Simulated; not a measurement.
The calculation used DFT PBE, scalar-relativistic, plane waves, PAW. All cells share a 420 eV cutoff and Γ-centred k meshes spaced at most about 0.3 Å⁻¹ (2π included). No spin polarisation in the final relaxations.

Temperature and zero-point effects are left out. All come from trial cells, and lower structures may exist.

Task: Which of these relaxed structures of CuCl is the lowest in energy?
A.

Space group P6_422 (No. 181). a = 3.825 Å, b = 3.825 Å, c = 8.604 Å, α = 90.00°, β = 90.00°, γ = 120.00°
| atom | site | symmetry | x | y | z |
| --- | --- | --- | --- | --- | --- |
| Cu | 3c | 222 | 0.0000 | 0.5000 | 0.3333 |
| Cl | 3d | 222 | 0.5000 | 0.5000 | 0.1667 |

B.

Space group P2_1 (No. 4). a = 7.876 Å, b = 3.940 Å, c = 9.109 Å, α = 90.00°, β = 95.98°, γ = 90.00°
```csv
atom,site,symmetry,x,y,z
Cu,2a,1,0.0197,0.3201,0.3391
Cu,2a,1,0.2963,0.6596,0.3235
Cu,2a,1,0.8501,0.5472,0.8811
Cl,2a,1,0.9283,0.6940,0.1499
Cl,2a,1,0.4012,0.3023,0.1749
Cl,2a,1,0.8023,0.4771,0.5040
```

Result: B. It has space group P2_1 (No. 4); the next, A, with space group P6_422 (No. 181), lies 68 meV/atom higher. Counting Cl atoms around Cu (those within 1.25 times the shortest such distance or 1.15 times the sum of covalent radii; a plus sign parts nearer from farther groups; a slash parts the counts of unlike sites), the lowest has Cu 2/2+1/3 and the next has Cu 4.

No dispersion correction is applied, so the spacing and binding between layers, chains or molecules are poorly described (P2_1), and this can change margins and order among such cells. No Hubbard U is applied to the 3d shell of Cu. Cells relaxed within their symmetry can be saddle points. The P2_1 cell of CuCl came from shaking the P6_422 one. The part of the Crystallography Open Database at hand lists CuCl in space groups No. 186, 205, 216, 225; no cell shown has one of them. Some types were kept out of the candidates beforehand, so the set may lack a known form.

Time and hardware: of two of the runs behind this (PBE cell relaxation; inputs of 6 to 12 atoms), the shorter took 16 s of wall time and the longer 9.3 min, on 4 threads of Arm Neoverse V2. Launch command: `dft run input.yaml --threads 4 --pin off --max-ram 8192MiB --backend cpu --events-out ev --progress --plain --runs-dir out`. The hosts were shared, and the program was a development build.
